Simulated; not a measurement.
**Calculated with an electronic-structure code: LaO, relaxation**

The input file (plane waves):

```yaml
crystal:
  lattice:
    - [0.0, 2.637429, 2.637429]
    - [2.637429, 0.0, 2.637429]
    - [2.637429, 2.637429, 0.0]
  atoms:
    - { symbol: O, position: [0.0, 0.0, 0.0] }
    - { symbol: La, position: [0.5, 0.5, 0.5] }
  symmetry: { tolerance: 0.0003 }
kpoints:
  mp_grid: { grid: [11, 11, 11], shift: [0, 0, 0] }
magnetization:
  spin_polarized: false
scf:
  occupations: { method: fermi_dirac }
  lower_state_search: "off"
hamiltonian:
  pseudopotentials: { kind: paw }
  xc: r2scan
basis:
  ecutwfc: 500
  fft_grid_basis: typed
relax:
  max_steps: 60
  cell: { p_target: 5.0 }
  f_tol: 0.03
output:
  forces: true
  stress: true
  eigenvalues: true
  bader: true
  populations: true
  elf: true
  write_potential: true
  volumetric_format: npy
  dos:
    e_range: [-12, 8]
    de: 0.05
    projected: { site_lists: { La: [La], O: [O] } }
checkpoint:
  read: saved_state
```

Run with:

```bash
dft run input.yaml --threads 2 --pin off --max-ram 3584MiB --backend cpu --events-out ev --progress --plain --runs-dir out
```

Origin of the cell: a known structure type with other elements, at an estimated volume, so it need not be a known compound.

The smearing width isn't typed, so it takes its default of 0.1 eV.

The saved state is a converged single point of the same cell.

Output (shortened):

```
La: projections on atomic orbitals take those of the free atom [Kr 4d10] 4f0 5s2 5p6 5d1 6s2, of charge +0.00 (hamiltonian.pseudopotentials.projection_atoms); the dataset's partial waves leav […]
Pseudopotentials: kind: paw
Pseudopotential: O, paw, valence charge 6, recommended cutoff 500 eV (meta_gga), O.paw
Pseudopotential: La, paw, valence charge 11, recommended cutoff 500 eV (meta_gga), La.paw
Functional definition: r2SCAN
  exchange = r2scan_x(k0 = k0, k1 = k1, a1 = a1)
  correlation = r2scan_c
Crystal: 2 atoms, lattice volume = 36.692 Å³
Basis set: ecut = 500 eV, 941 PW (Γ), exchange–correlation on 120×120×120 points (64 copies of the dense FFT grid, shifted against one another)
Bands: 13, of which v1, the nominal top of the filled ones, is band 9 counted from 1 (8 counted from 0)
Symmetry: 48 space group operations
[… 9 lines left out …]
Initial density: read from a saved state, or passed on in memory by an earlier SCF of this step, an earlier step, the calling program or the single point that the run made first
Functional: x = r2scan, c = r2scan; τ floored in thin density (d = 2e-4 eV/Å³)
SCF iter   1: F=-6836.717316 eV  HF=-6836.715153 eV  Δρ=7.02e-4  dr2=4.66e-5  dr2_τ=7.22e-4
SCF iter   2: F=-6836.717505 eV  HF=-6836.717457 eV  Δρ=3.25e-4  dr2=8.40e-6  dr2_τ=1.38e-5
SCF iter   3: F=-6836.717506 eV  HF=-6836.717503 eV  Δρ=1.18e-4  dr2=2.82e-6  dr2_τ=1.43e-6
SCF iter   4: F=-6836.717508 eV  HF=-6836.717507 eV  Δρ=3.43e-5  dr2=1.87e-7  dr2_τ=9.44e-8
SCF iter   5: F=-6836.717508 eV  HF=-6836.717508 eV  Δρ=8.31e-6  dr2=1.91e-8  dr2_τ=1.17e-9
relax step   1: F+E_penalty+E_count = -6836.717508 eV  Δ(F+E_penalty+E_count) = +0.000e0 eV  max|allowed force component| = 0.0 eV/Å  Δτ_max = 0.0000 Å  P = -8.156 GPa  Ω = 36.692 Å³  (5 SCF […]
relax step   2: F+E_penalty+E_count = -6836.696545 eV  Δ(F+E_penalty+E_count) = +2.096e-2 eV  max|allowed force component| = 0.0 eV/Å  Δτ_max = 0.0000 Å  P = +12.366 GPa  Ω = 31.583 Å³  energ […]
relax step   3: F+E_penalty+E_count = -6836.777632 eV  Δ(F+E_penalty+E_count) = -8.109e-2 eV  max|allowed force component| = 0.0 eV/Å  Δτ_max = 0.0000 Å  P = +3.775 GPa  Ω = 33.244 Å³  energy […]
relax step   4: F+E_penalty+E_count = -6836.771017 eV  Δ(F+E_penalty+E_count) = +6.615e-3 eV  max|allowed force component| = 0.0 eV/Å  Δτ_max = 0.0000 Å  P = +4.915 GPa  Ω = 32.997 Å³  energy […]
relax step   5: F+E_penalty+E_count = -6836.770473 eV  Δ(F+E_penalty+E_count) = +5.441e-4 eV  max|allowed force component| = 0.0 eV/Å  Δτ_max = 0.0000 Å  P = +4.997 GPa  Ω = 32.979 Å³  energy […]
relax step   6: F+E_penalty+E_count = -6836.768858 eV  Δ(F+E_penalty+E_count) = +1.615e-3 eV  max|allowed force component| = 0.0 eV/Å  Δτ_max = 0.0000 Å  P = +5.030 GPa  Ω = 32.979 Å³  stress off target by 3.04e-2 GPa […]
SCF 6 converged in 6 iterations: F = -6836.768858 eV  dr2 = 1.25e-12
basis re-selected at this cell: Δ(F+E_penalty+E_count) = +1.615e-3 eV, ΔP = +0.033 GPa vs the last step (what re-selecting the basis moved, of the pressure what is left beyond the Pulay corre […]
SCF converged after 6 iterations
Free energy (F): -6836.768858 eV
Harris-Foulkes:  -6836.768858 eV  (|F-HF|=9.09e-13)
Internal energy: -6836.737717 eV  (E = F + TS)
E sigma→0 (E₀):  -6836.753287 eV
Entropy (-TS):   -0.031141 eV (-15.570 meV/atom)
Fermi energy:    15.572523 eV
--- Per-component energies (eV) ---
  E_band       = 18.599110
  E_kinetic    = 373.178769
  E_local      = -506.851480  (includes V_loc(G=0)·N_el)
  E_nonlocal   = 142.415900
  E_hartree    = 182.267895
  E_xc         = -208.108102
  E_vxc        = -269.427942  (∫ρ·V_xc dr)
  E_paw        = -5598.154044  (= ΣΔE_a)
  E_vpaw       = -100.169276  (= ΣTr[D̂ρ^β])
  E_aug_tail   = 0.000971  (compensation charges beyond the density's cutoff)
  E_vtau       = 14.916385  (kinetic-family band-sum trace: ∫τ·v_τ [+ j·A + Jᵃ·Aᵃ] dr)
  E_ewald      = -1221.524199
  E_core_change = 0.036571  (= ΣΔE_core)
  E_smearing   = -0.031141  (= −TS)
  Σ components = -6836.768858   (vs F -6836.768858, Δ=0.00e0)
--- Forces (eV/Å), atoms counted from 1 ---
  atom   1  O     -0.000000     0.000000    -0.000000
  atom   2  La     0.000000     0.000000    -0.000000
  max |Σ_I F_I| component: 0.0 eV/Å
--- Stress (GPa, compression-positive) ---
        5.030406      -0.000000      -0.000000
       -0.000000       5.030406      -0.000000
       -0.000000      -0.000000       5.030406
  P = ⅓ Tr σ = 5.0304 GPa (50.304 kbar)
--- Relaxed structure (5 steps of the walk, 5 accepted, 1 SCFs on fresh bases) ---
  F+E_penalty+E_count = -6836.768858 eV   max|allowed force component| = 0.0 eV/Å   (the final SCF, on the basis selected at the relaxed cell)
  cell:  # Å, volume = 32.9792 Å³
    - [0.0, 2.545286, 2.545286]
    - [2.545286, 0.0, 2.545286]
    - [2.545286, 2.545286, 0.0]
  atoms:
    - { symbol: O, position: [0.0, 0.0, 0.0] }
    - { symbol: La, position: [0.500000, 0.500000, 0.500000] }
--- Löwdin populations: 2 sites ---
  site symbol       q [e]
     0      O      6.5451
     1     La     10.4184
  spilling = 0.002147 (of n_electrons = 17.000000)
--- Bader charges: 2 sites ---
  site symbol  charge [e]  shift [e]
     0      O     -1.4815     0.0000
     1     La      1.4815     0.0000
  estimated error of the sums over rays = 2.8e-4 e
```

Before:

Space group Fm-3m (No. 225); the run's cell has a = 3.730 Å, b = 3.730 Å, c = 3.730 Å, α = 60.00°, β = 60.00°, γ = 60.00°. Shortest distances: La–O 2.64 Å.

After:

Space group Fm-3m (No. 225); the run's cell has a = 3.600 Å, b = 3.600 Å, c = 3.600 Å, α = 60.00°, β = 60.00°, γ = 60.00°. Shortest distances: La–O 2.55 Å, O–O 3.60 Å, La–La 3.60 Å.

```yaml
Enthalpy_lowered_by: 83.6 meV/atom
Volume_change: -10.12 %
Final_pressure: 5.03 GPa
Relaxation_steps_listed: 6
```

Caveats: no moments, though an odd count or open d shells may carry them; no spin-orbit coupling, though heavy elements are present; the relaxation held the start's symmetry, so the end may be a saddle point.

It ran for 15 s on 2 threads of Intel(R) Xeon(R) Platinum 8375C CPU @ 2.90GHz (Ice Lake), on a shared host, peak memory 0.56 GiB, from a saved density.
